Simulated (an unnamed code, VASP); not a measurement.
# GaP in VASP and in the unnamed code

```xyz
2
Lattice="3.8812 0.0000 0.0000 -1.9406 3.3612 0.0000 0.0000 0.0000 28.0000" Properties=species:S:1:pos:R:3 pbc="T T T"
Ga    0.0000    2.2408   14.1984
P     1.9406    1.1204   13.8016
```

The cell was built by a generator and needn't be a form met in nature.

Alike in both runs: functional PBE; dispersion D3(BJ); k mesh 9 × 9 × 1; occupations gaussian, width 0.02 eV; no spin polarisation.

The unnamed code relaxed the structure, and its values are those at the end. VASP's run is a single point on that final structure, the one shown.

```csv
,VASP,unnamed code
version,VASP 6.6.1,unnamed code
potentials or method,"VASP PAW PBE potentials, release 64 (Ga_d, P)","scalar-relativistic, plane waves, PAW"
plane-wave cutoff (eV),520,420
valence electrons in the cell,18,18
```

The unnamed code gave:

| Quantity | Value |
| --- | --- |
| gap on the k mesh at the Fermi level (eV) | 1.76 |
| least direct gap on the mesh (eV) | 2.18 |

Problem. Which values does VASP return?

Solution. gap on the k mesh at the Fermi level (eV): 1.77; least direct gap on the mesh (eV): 2.19.

With one functional, cell and mesh, what is left measures potentials, basis and numerics.

Expect the measured gap to be larger: semilocal functionals such as PBE lack the derivative discontinuity.

Run times:

- unnamed code: 20 s of wall time on 2 threads of an Arm Neoverse V1, started by `dft run input.yaml --threads 2 --pin off --max-ram 6144MiB --backend cpu --events-out ev --progress --plain --runs-dir out`.

Each run was timed once on a host shared with other jobs, which can slow it. The unnamed code's time covers its whole relaxation, of 5 steps. The unnamed code was a development build. These times show the scale of the cost.
